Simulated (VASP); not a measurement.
# Si3S (Im-3m) in VASP: reference runs

Reference runs on Si3S: the cell as given and a disturbed copy.

Everything below comes from runs of VASP 6.6.1. Logs are shortened: lines on timing, memory, paths and dates and some standing lists are left out, and cuts for length are marked.

## 1. The crystal as given

It takes space group Im-3m (No. 229, cubic). The conventional cell has a = 5.051 Å, b = 5.051 Å, c = 5.051 Å, α = 90.00°, β = 90.00°, γ = 90.00°. Si (site symmetry 4/mmm) is surrounded by 4 Si at 2.53 Å and 2 S at 2.53 Å. S (site symmetry m-3m) is surrounded by 6 Si at 2.53 Å.

The cell was built by a generator and needn't be a form met in nature.

## 2. Single point, PBE

INCAR reads:

```
PREC = Accurate
ENCUT = 520
EDIFF = 1E-7
ISMEAR = -1
SIGMA = 0.05
LREAL = False
LASPH = True
NELM = 100
ALGO = Normal
ISIF = 2
LWAVE = False
LCHARG = True
GGA = PE
LELF = True
LVHAR = True
NBANDS = 17
```

KPOINTS reads:

```
Automatic mesh
0
Gamma
  8 8 8
```

POSCAR reads:

```
Si3S
1.0
   -2.5254800000      2.5254800000      2.5254800000
    2.5254800000     -2.5254800000      2.5254800000
    2.5254800000      2.5254800000     -2.5254800000
Si S
3 1
Direct
    0.0000000000      0.5000000000      0.5000000000
    0.5000000000      0.0000000000      0.5000000000
    0.5000000000      0.5000000000      0.0000000000
    0.0000000000      0.0000000000      0.0000000000
```

Potentials or basis: VASP PAW PBE potentials, release 64 (Si, S).

Started as:

```sh
$ cat potpaw_PBE.64/Si/POTCAR potpaw_PBE.64/S/POTCAR > POTCAR
$ mpirun -np 1 vasp_std > vasp.out
```

OUTCAR:

```text
PREC = Accurate
   ENCUT = 520
   EDIFF = 1E-7
   ISMEAR = -1
   LREAL = False
   LASPH = True
   NELM = 100
   ISIF = 2
   GGA = PE

 ion  position               nearest neighbor table
   1  0.000  0.500  0.500-   2 2.53   3 2.53   4 2.53   4 2.53   3 2.53   2 2.53
   2  0.500  0.000  0.500-   1 2.53   3 2.53   4 2.53   3 2.53   4 2.53   1 2.53
   3  0.500  0.500  0.000-   1 2.53   2 2.53   4 2.53   2 2.53   1 2.53   4 2.53
   4  0.000  0.000  0.000-   1 2.53   2 2.53   3 2.53   1 2.53   2 2.53   3 2.53

  LATTYP: Found a body centered cubic cell.
 ALAT       =     5.0509600000

  Lattice vectors:

 A1 = (  -2.5254800000,   2.5254800000,   2.5254800000)
 A2 = (   2.5254800000,  -2.5254800000,   2.5254800000)
 A3 = (   2.5254800000,   2.5254800000,  -2.5254800000)

Analysis of symmetry for initial positions (statically):
=====================================================================
 Subroutine PRICEL returns:
 Original cell was already a primitive cell.

 Routine SETGRP: Setting up the symmetry group for a
 body centered cubic supercell.

 Subroutine GETGRP returns: Found 48 space group operations
 (whereof 48 operations were pure point group operations)
 out of a pool of 48 trial point group operations.

The static configuration has the point symmetry O_h .

Analysis of symmetry for dynamics (positions and initial velocities):
=====================================================================
 Subroutine PRICEL returns:
 Original cell was already a primitive cell.

 Routine SETGRP: Setting up the symmetry group for a
 body centered cubic supercell.

 Subroutine GETGRP returns: Found 48 space group operations
 (whereof 48 operations were pure point group operations)
 out of a pool of 48 trial point group operations.

The dynamic configuration has the point symmetry O_h .

 Subroutine INISYM returns: Found 48 space group operations
 (whereof 48 operations are pure point group operations),
 and found     1 'primitive' translations

----------------------------------------------------------------------------------------

                                     Primitive cell

  volume of cell :      64.4305

  direct lattice vectors                    reciprocal lattice vectors
    -2.525480000  2.525480000  2.525480000     0.000000000  0.197982166  0.197982166
     2.525480000 -2.525480000  2.525480000     0.197982166  0.000000000  0.197982166
     2.525480000  2.525480000 -2.525480000     0.197982166  0.197982166  0.000000000

  length of vectors
     4.374259673  4.374259673  4.374259673     0.279989064  0.279989064  0.279989064

  position of ions in fractional coordinates (direct lattice)
     0.000000000  0.500000000  0.500000000
     0.500000000  0.000000000  0.500000000
     0.500000000  0.500000000  0.000000000
     0.000000000  0.000000000  0.000000000

  ion indices of the primitive-cell ions
   primitive index   ion index
                 1           1
                 2           2
                 3           3
                 4           4

----------------------------------------------------------------------------------------

 KPOINTS: Automatic mesh

Automatic generation of k-mesh.
 Grid dimensions read from file:
 generate k-points for:    8    8    8

 Generating k-lattice:

  Cartesian coordinates                     Fractional coordinates (reciprocal lattice)
     0.000000000  0.024747771  0.024747771     0.125000000  0.000000000  0.000000000
     0.024747771  0.000000000  0.024747771     0.000000000  0.125000000  0.000000000
     0.024747771  0.024747771  0.000000000     0.000000000  0.000000000  0.125000000

  Length of vectors
     0.034998633  0.034998633  0.034998633

  Shift w.r.t. Gamma in fractional coordinates (k-lattice)
     0.000000000  0.000000000  0.000000000

 Subroutine IBZKPT returns following result:
 ===========================================

 Found     29 irreducible k-points:

 Following reciprocal coordinates:
            Coordinates               Weight
  0.000000  0.000000  0.000000      1.000000
  0.125000  0.000000  0.000000     12.000000
  0.250000  0.000000  0.000000     12.000000
  0.375000  0.000000  0.000000     12.000000
  0.500000  0.000000  0.000000      6.000000
  0.125000  0.125000  0.000000     24.000000
[... 16 lines left out ...]
 -0.250000  0.250000  0.250000      6.000000
 -0.375000  0.375000  0.250000     24.000000
 [... further k-points ...]
   k-points           NKPTS =     29   k-points in BZ     NKDIM =     29   number of bands    NBANDS=     17
   number of dos      NEDOS =    301   number of ions     NIONS =      4
   total plane-waves  NPLWV =  46656
   dimension x,y,z NGX =    36 NGY =   36 NGZ =   36
   dimension x,y,z NGXF=    72 NGYF=   72 NGZF=   72
   ions per type =               3   1
   NGX,Y,Z   is equivalent  to a cutoff of  13.68, 13.68, 13.68 a.u.
   NGXF,Y,Z  is equivalent  to a cutoff of  27.36, 27.36, 27.36 a.u.
 SYSTEM =  unknown system
   PREC   = accura    normal or accurate (medium, high low for compatibility)
   ISTART =      0    job   : 0-new  1-cont  2-samecut
   ICHARG =      2    charge: 1-file 2-atom 10-const
   ISPIN  =      1    spin polarized calculation?
   LNONCOLLINEAR =      F non collinear calculations
   LSORBIT =      F    spin-orbit coupling
   LASPH  =      T    aspherical Exc in radial PAW
   ENCUT  =  520.0 eV  38.22 Ry    6.18 a.u.   8.13  8.13  8.13*2*pi/ulx,y,z
   NELM   =    100;   NELMIN=  2; NELMDL= -5     # of ELM steps
   EDIFF  = 0.1E-06   stopping-criterion for ELM
   LREAL  =      F    real-space projection
   EDIFFG = 0.1E-05   stopping-criterion for IOM
   NSW    =      0    number of steps for IOM
   IBRION =     -1    ionic relax: 0-MD 1-quasi-New 2-CG
   NFREE  =      0    steps in history (QN), initial steepest desc. (CG)
   ISIF   =      2    stress and relaxation
   ISYM   =      2    0-nonsym 1-usesym 2-fastsym
   POTIM  = 0.5000    time-step for ionic-motion
   TEBEG  =    0.0;   TEEND  =   0.0 temperature during run
   PSTRESS=    0.0 pullay stress
   NELECT =      18.0000    total number of electrons
   NUPDOWN=      -1.0000    fix difference up-down
   EMIN   =  10.00;   EMAX   =-10.00  energy-range for DOS
   EFERMI =   0.00;   METHOD = LEGACY
   ISMEAR =    -1;   SIGMA  =   0.05  broadening in eV -4-tet -1-fermi 0-gaus
   EFERMI_NEDOS =   21; number of points for ismear=-14 and -15
   IALGO  =     38    algorithm
   IMIX   =      4    mixing-type and parameters
     AMIX     =   0.40;   BMIX     =  1.00
     AMIX_MAG =   1.60;   BMIX_MAG =  1.00
  volume/ion in A,a.u.               =      16.11       108.70
  Fermi-wavevector in a.u.,A,eV,Ry     =   1.070209  2.022401 15.583382  1.145346
  Thomas-Fermi vector in A             =   2.205912
   LORBIT       =      0    0 simple, 1 ext, 2 COOP (PROOUT), +10 PAW based schemes
   GGA     = PE    functional components
   LHFCALC =     F    Hartree Fock is set to
   AEXX    =    0.0000 exact exchange contribution
   IVDW    =     0    specifies the selected vdW correction
   LEPSILON=     F    determine dielectric tensor
   LRPA    =     F    only Hartree local field effects (RPA)
 non-spin polarized calculation
  energy-cutoff  :      520.00
  volume of cell :       64.43
 maximum number of plane-waves:      1754
 NGX is ok and might be reduce to    36
   NGX = 17   NGY = 17   NGZ = 17

 number of electron      18.0000001 magnetization

 Free energy of the ion-electron system (eV)
  ---------------------------------------------------
  ext. energy  EPLUGINS =         0.00000000
  ---------------------------------------------------
  free energy    TOTEN  =       -19.99583860 eV

  energy without entropy =      -19.98984573  energy(sigma->0) =      -19.99284216

 E-fermi :   8.3913     XC(G=0): -10.6695

 val. band max:        8.3894698642   @ k =   0.3750   0.1250   0.1250
 cond. band min:       8.4246744856   @ k =   0.2500   0.2500   0.1250
 fundamental gap:      0.0352046213
 Fermi energy:         8.3912736403

 k-point     1 :       0.0000    0.0000    0.0000
  band No.  band energies     occupation
      1      -7.0614      2.00000
      2      -0.2902      2.00000
      3       3.2360      2.00000
      4       3.2360      2.00000
      5       3.2360      2.00000
      6       4.8648      2.00000
[... 9 lines left out ...]
     16      14.2360      0.00000
     17      15.6426      0.00000

 k-point     2 :       0.1250    0.0000    0.0000
  band No.  band energies     occupation
      1      -6.9441      2.00000
      2      -0.6209      2.00000
      3       2.9007      2.00000
      4       3.0598      2.00000
      5       3.1124      2.00000
      6       4.1301      2.00000
[... 9 lines left out ...]
     16      14.3562      0.00000
     17      16.4069      0.00000

 k-point     3 :       0.2500    0.0000    0.0000
  band No.  band energies     occupation
      1      -6.6220      2.00000
      2      -1.3338      2.00000
      3       1.8322      2.00000
      4       2.3075      2.00000
      5       2.8467      2.00000
      6       4.7995      2.00000
[... 9 lines left out ...]
     16      14.7088      0.00000
     17      16.4214      0.00000

 k-point     4 :       0.3750    0.0000    0.0000
  band No.  band energies     occupation
      1      -6.2143      2.00000
      2      -2.0614      2.00000
      3       0.9627      2.00000
      4       1.8793      2.00000
      5       2.6156      2.00000
      6       4.4522      2.00000
[... 9 lines left out ...]
     16      15.2965      0.00000
     17      15.3350      0.00000
[... 343 lines left out ...]
      1      -5.8028      2.00000
      2      -1.0817      2.00000
      3      -1.0817      2.00000
      4      -1.0817      2.00000
      5       6.3164      2.00000
      6       6.3164      2.00000
[... 9 lines left out ...]
     16      12.2424      0.00000
     17      19.7513      0.00000

 k-point    23 :      -0.2500    0.2500    0.2500
  band No.  band energies     occupation
      1      -6.2667      2.00000
      2      -1.6131      2.00000
      3       1.1206      2.00000
      4       2.0100      2.00000
      5       2.0100      2.00000
      6       4.2602      2.00000
[... 9 lines left out ...]
     16      15.5315      0.00000
     17      15.5315      0.00000

 k-point    24 :      -0.3750    0.3750    0.2500
  band No.  band energies     occupation
      1      -5.9668      2.00000
      2      -1.7415      2.00000
      3       0.1383      2.00000
      4       1.6394      2.00000
      5       2.3022      2.00000
      6       4.2772      2.00000
[... 9 lines left out ...]
     16      16.4074      0.00000
     17      16.6138      0.00000

 [... further k-points ...]
[... 5 lines left out ...]
  --------------------------------------------------------------------------------------
  -------------------------------------------------------------------------------------
  Total        0.0194142      0.0194142      0.0194142      0.0000000      0.0000000     -0.0000000
  in kB        0.4827688      0.4827688      0.4827688      0.0000000      0.0000000     -0.0000000
  external PRESSURE =       0.4827688 kB  Pullay stress =       0.0000000 kB

 VOLUME and BASIS-vectors are now :
 -----------------------------------------------------------------------------
  energy-cutoff  :      520.00
  volume of cell :       64.43
      direct lattice vectors                 reciprocal lattice vectors
    -2.525480000  2.525480000  2.525480000     0.000000000  0.197982166  0.197982166
     2.525480000 -2.525480000  2.525480000     0.197982166  0.000000000  0.197982166
     2.525480000  2.525480000 -2.525480000     0.197982166  0.197982166  0.000000000

 POSITION                                       TOTAL-FORCE (eV/Angst)
 -----------------------------------------------------------------------------------
      2.52548      0.00000      0.00000        -0.000000      0.000000     -0.000000
      0.00000      2.52548      0.00000         0.000000     -0.000000      0.000000
      0.00000      0.00000      2.52548         0.000000     -0.000000     -0.000000
      0.00000      0.00000      0.00000        -0.000000     -0.000000     -0.000000
 -----------------------------------------------------------------------------------
    total drift:                                0.000000      0.000000     -0.000000

  FREE ENERGIE OF THE ION-ELECTRON SYSTEM (eV)
  ---------------------------------------------------
  free  energy   TOTEN  =       -19.9958385961 eV

  energy  without entropy=      -19.9898457301  energy(sigma->0) =      -19.99284216
```

It took 27 s on 1 thread of Intel Xeon 6975P-C (Granite Rapids), shared host; peak memory 0.19 GiB.

What came out:

```yaml
Free_energy: -19.9958 eV
Pressure: 0.0 GPa
Band_gap_on_the_k_mesh: none (metal or under the smearing width)
```

Levels at points of the mesh, in eV from the Fermi level:
```csv
k point,band 5,band 6,band 7,band 8,band 9,band 10,band 11,band 12,band 13,band 14
"(0.00, 0.00, 0.00)",-5.16,-3.53,-3.53,-2.91,-2.91,-2.91,1.51,1.51,1.51,5.84
"(0.50, 0.00, 0.00)",-5.86,-4.06,-2.28,-1.40,-0.30,0.19,2.01,2.97,4.89,5.37
"(0.50, 0.50, 0.50)",-7.43,-7.43,-1.08,-1.08,-1.08,0.89,5.08,5.08,5.08,7.42
```

## 3. Single point, PBE (atoms moved at random, drawn with an rms of 0.05 Å)

INCAR reads:

```
PREC = Accurate ; ENCUT = 520
EDIFF = 1E-7 ; ISMEAR = -1
SIGMA = 0.05 ; LREAL = False
LASPH = True ; NELM = 60
ALGO = Normal ; ISIF = 2
LWAVE = False ; LCHARG = True
GGA = PE ; LELF = True
LVHAR = True ; NBANDS = 17
```

KPOINTS reads:

```
regular mesh
0
Gamma
  8 8 8
```

POSCAR reads:

```
Si3S
1.0
   -2.5254800000      2.5254800000      2.5254800000
    2.5254800000     -2.5254800000      2.5254800000
    2.5254800000      2.5254800000     -2.5254800000
Si S
3 1
Direct
    0.0030010000      0.4980640000      0.4875480000
    0.4895520000     -0.0155970000      0.4987070000
    0.5023950000      0.4960030000     -0.0078600000
   -0.0008580000      0.0042330000     -0.0041240000
```

Potentials or basis: VASP PAW PBE potentials, release 64 (Si, S).

Started as:

```sh
$ cat potpaw_PBE.64/Si/POTCAR potpaw_PBE.64/S/POTCAR > POTCAR
$ mpirun -np 1 vasp_std > vasp.out
```

Run time: 3.7 min. Hardware: 1 thread of Intel Xeon 6975P-C (Granite Rapids), shared host; peak memory 0.35 GiB.

Results (log left out):

```
Free energy            : -19.9650 eV
Pressure               : 0.4 GPa
Largest force          : 0.670 eV/Å
Band gap on the k mesh : none (metal or under the smearing width)
```

Forces on the atoms (eV/Å):
```
Si  -0.079  0.079 -0.520
Si  -0.074  0.048  0.664
Si   0.153 -0.098 -0.038
S   -0.001 -0.029 -0.106
```

Stress tensor (GPa, compression positive):
```
 0.12 -0.02 -0.04
-0.02  0.10 -0.06
-0.04 -0.06  0.94
```

Levels at points of the mesh, in eV from the Fermi level:
```
           k point  band 5  band 6  band 7  band 8  band 9  band 10  band 11  band 12  band 13  band 14
(0.00, 0.00, 0.00)   -5.16   -3.63   -3.51   -2.92   -2.91    -2.81     1.48     1.49     1.51     5.84
(0.50, 0.00, 0.00)   -5.88   -4.06   -2.29   -1.42   -0.30     0.19     1.95     3.02     4.89     5.37
(0.00, 0.50, 0.00)   -5.88   -4.06   -2.28   -1.42   -0.31     0.19     1.97     3.02     4.88     5.34
(0.00, 0.00, 0.50)   -5.88   -4.09   -2.29   -1.42   -0.29     0.18     2.01     2.98     4.87     5.37
(0.50, 0.00, 0.50)   -5.87   -4.08   -2.31   -1.43   -0.27     0.16     2.02     2.96     4.88     5.33
(0.50, 0.50, 0.00)   -5.88   -4.09   -2.29   -1.40   -0.31     0.18     2.00     2.99     4.89     5.37
(0.00, 0.50, 0.50)   -5.87   -4.07   -2.32   -1.41   -0.28     0.17     2.00     2.97     4.89     5.37
(0.50, 0.50, 0.50)   -7.42   -7.38   -1.09   -1.08   -1.07     0.88     5.02     5.04     5.08     7.40
```
